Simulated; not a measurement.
Level of theory: DFT PBE, scalar-relativistic, plane waves, PAW. All cells share a 420 eV cutoff and Γ-centred k meshes spaced at most about 0.3 Å⁻¹ (about 0.25 or finer for metals, 2π included). Spin is collinear.

Temperature and zero-point effects are left out.

Question: Order these relaxed structures of ScCdC4N4 by energy, lowest first, with the energy over the lowest of them.
1.
(parallel moments up to 0.4 μB)
```
CELL_PARAMETERS angstrom
6.50627 0.00000 0.00000
0.00000 6.50627 0.00000
0.00000 0.00000 6.50627
ATOMIC_POSITIONS crystal
Sc 0.00000 0.00000 0.00000
Cd 0.50000 0.50000 0.50000
C 0.20219 0.20219 0.20219
C 0.20219 0.79781 0.79781
C 0.79781 0.20219 0.79781
C 0.79781 0.79781 0.20219
N 0.30602 0.30602 0.30602
N 0.30602 0.69398 0.69398
N 0.69398 0.30602 0.69398
N 0.69398 0.69398 0.30602
```

2.
(parallel moments up to 0.4 μB)
```
CELL_PARAMETERS angstrom
6.39753 0.00000 0.00000
0.00000 6.39753 0.00000
0.00000 0.00000 6.39753
ATOMIC_POSITIONS crystal
Sc 0.50000 0.50000 0.50000
Cd 0.00000 0.00000 0.00000
C 0.20089 0.20089 0.20089
C 0.20089 0.79911 0.79911
C 0.79911 0.20089 0.79911
C 0.79911 0.79911 0.20089
N 0.30674 0.30674 0.30674
N 0.30674 0.69326 0.69326
N 0.69326 0.30674 0.69326
N 0.69326 0.69326 0.30674
```

Answer: 2 (0 meV/atom), 1 (120 meV/atom). Forms: cell 2 P-43m; cell 1 P-43m. Both come from invented guesses. Even the lowest of the cells shown lies +0.14 eV/atom against the elements.

The magnetic state reached may not be the lowest. Cells relaxed within their symmetry can be saddle points. Some structure types and database cells were kept out of the candidates from the start, so a known form may be missing.
